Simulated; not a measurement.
What DFT gives for LiZn15S16

```
CELL_PARAMETERS angstrom
-5.41114 5.41114 5.41114
5.41114 -5.41114 5.41114
5.41114 5.41114 -5.41114
ATOMIC_POSITIONS crystal
Li 0.00000 0.00000 0.00000
Zn 0.00000 0.25000 0.75000
Zn 0.00000 0.50000 0.50000
Zn 0.00000 0.75000 0.25000
Zn 0.25000 0.00000 0.75000
Zn 0.25000 0.25000 0.50000
Zn 0.25000 0.50000 0.25000
Zn 0.25000 0.75000 0.00000
Zn 0.50000 0.00000 0.50000
Zn 0.50000 0.25000 0.25000
Zn 0.50000 0.50000 0.00000
Zn 0.50000 0.75000 0.75000
Zn 0.75000 0.00000 0.25000
Zn 0.75000 0.25000 0.00000
Zn 0.75000 0.50000 0.75000
Zn 0.75000 0.75000 0.50000
S 0.25000 0.25000 0.25000
S 0.25000 0.50000 0.00000
S 0.25000 0.75000 0.75000
S 0.25000 0.00000 0.50000
S 0.50000 0.25000 0.00000
S 0.50000 0.50000 0.75000
S 0.50000 0.75000 0.50000
S 0.50000 0.00000 0.25000
S 0.75000 0.25000 0.75000
S 0.75000 0.50000 0.50000
S 0.75000 0.75000 0.25000
S 0.75000 0.00000 0.00000
S 0.00000 0.25000 0.50000
S 0.00000 0.50000 0.25000
S 0.00000 0.75000 0.00000
S 0.00000 0.00000 0.75000
```

Level: PBE, collinear spin; 420 eV; 3×3×3 Γ-centred mesh; fermi-dirac occupations (width 0.1 eV); the program, fixed geometry.

The state carries no moments; the state need not be the lowest.

**Charges.** Bader charges in e: Li +0.86, Zn +0.88, S -0.94 to -0.86. In the mean Zn gives up most and S takes most.
**Formation energy.** -0.81 eV an atom against the elements' usual phases (free molecules for gases, crystals otherwise, with no correction for O₂ or N₂), so it is bound against them; other compounds may still compete. Relaxing would lower it.
**At the Fermi level.** It is a metal, with about 5.2 states/eV a cell as the mean within 0.25 eV of the Fermi level, mostly S p (90 %).
**Contacts.** Li–S at 2.34 Å: least valence density 0.15 e/Å³ and ELF 0.05 there. Zn–S at 2.34 Å: least valence density 0.47 e/Å³ and ELF 0.32 there. Both are smooth PAW fields, read partly inside the augmentation spheres.
**Stress.** The pressure is 1.0 GPa (compression positive), so with the atoms held at these fractions the cell would first expand.

Origin: a cell with a point defect, so it need not be a known compound.

The run behind this (32 atoms in its input) took 2.1 min (wall time) on 4 threads (processor not recorded). The program was a development build.
